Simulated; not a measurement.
## VF3 in the ReO3-type structure

Method: PBE, scalar-relativistic; collinear spin; PAW, 420 eV, 8×8×8 k-mesh, Gaussian smearing of 0.05 eV. The datasets are the program's generated set soft_2.

```cif
data_structure
_symmetry_space_group_name_H-M 'P 1'
_symmetry_Int_Tables_number 1
_cell_length_a 3.8797
_cell_length_b 3.8797
_cell_length_c 3.8797
_cell_angle_alpha 90.000
_cell_angle_beta 90.000
_cell_angle_gamma 90.000
_cell_volume 58.40
loop_
_atom_site_label
_atom_site_type_symbol
_atom_site_fract_x
_atom_site_fract_y
_atom_site_fract_z
_atom_site_occupancy
V1 V 0.00000 0.00000 0.00000 1
F1 F 0.50000 0.00000 0.00000 1
F2 F 0.00000 0.00000 0.50000 1
F3 F 0.00000 0.50000 0.00000 1
```

This is a trial structure; measured cells of the compound in the Crystallography Open Database are in space group R-3c. The ideal cubic cell shuts out tilts of the octahedra, which such structures often take.

Magnetic state: ferromagnetic, site spin moments V 1.52 μB.

Problem. Which orbitals carry the states at the Fermi level, and how many states are there?

Solution. Within 0.1 eV of it: V 3d 84 %, F 2p 16 % (shares among the projected shells; no valence p shell of V is among them). The density of states at the Fermi level is about 3.4 states/eV per cell, averaged over 0.3 eV.

Density of states (tetrahedra, averaged over 0.5 eV; states/eV per cell of 4 atoms; energy in eV from the Fermi level; projections on Löwdin-orthogonalised atomic orbitals, summed over sites):

| E | total | F 2p | V 3d up | V 3d down | F 2s | V 3p |
| --- | --- | --- | --- | --- | --- | --- |
| -6.60 | 6.3 | 5.7 | 0.3 | 0.2 | 0.0 | 0.1 |
| -6.10 | 3.5 | 3.1 | 0.2 | 0.2 | 0.0 | 0.0 |
| -5.60 | 3.9 | 3.5 | 0.2 | 0.1 | 0.0 | 0.0 |
| -5.10 | 6.5 | 6.3 | 0.1 | 0.1 | 0.0 | 0.0 |
| -4.60 | 6.2 | 6.2 | 0.0 | 0.0 | 0.0 | 0.0 |
| -4.10 | 1.3 | 1.3 | 0.0 | 0.0 | 0.0 | 0.0 |
| -3.60 | 0.0 | 0.0 | 0.0 | 0.0 | 0.0 | 0.0 |
| -3.10 | 0.0 | 0.0 | 0.0 | 0.0 | 0.0 | 0.0 |
| -2.60 | 0.0 | 0.0 | 0.0 | 0.0 | 0.0 | 0.0 |
| -2.10 | 0.0 | 0.0 | 0.0 | 0.0 | 0.0 | 0.0 |
| -1.60 | 0.0 | 0.0 | 0.0 | 0.0 | 0.0 | 0.0 |
| -1.10 | 0.4 | 0.0 | 0.4 | 0.0 | 0.0 | 0.0 |
| -0.60 | 1.5 | 0.1 | 1.3 | 0.0 | 0.0 | 0.0 |
| -0.10 | 3.0 | 0.5 | 2.5 | 0.0 | 0.0 | 0.0 |
| 0.40 | 1.1 | 0.2 | 0.9 | 0.0 | 0.0 | 0.0 |
| 0.90 | 0.3 | 0.0 | 0.3 | 0.0 | 0.0 | 0.0 |
| 1.40 | 2.1 | 0.1 | 0.7 | 1.2 | 0.1 | 0.0 |
| 1.90 | 3.9 | 0.3 | 0.5 | 2.9 | 0.1 | 0.0 |
| 2.40 | 3.5 | 0.4 | 0.5 | 2.4 | 0.1 | 0.0 |
| 2.90 | 1.3 | 0.2 | 0.5 | 0.5 | 0.1 | 0.0 |
| 3.40 | 1.4 | 0.3 | 0.5 | 0.6 | 0.0 | 0.0 |
| 3.90 | 0.9 | 0.2 | 0.2 | 0.5 | 0.0 | 0.0 |

The run wasn't fully tested for a lower electronic state. Site moments are of spin, integrated over atomic spheres. Compounds of this kind are often insulators, Mott or charge-transfer ones with an open 3d shell, so the metal found may come from the functional, which lacks a U or exact exchange, or from the structure. The moments were started parallel, and the real magnetic order may be another.

Timing: the run behind this (4 atoms in its input, 2 SCF iterations) took 23 s of wall time on 2 threads of Arm Neoverse V2, with a peak memory of 0.43 GiB. Command: `dft run input.yaml --threads 2 --pin off --max-ram 2662MiB --backend cpu --events-out ev --progress --plain --runs-dir out`. The host was shared, so the time is rough. The program was a development build.
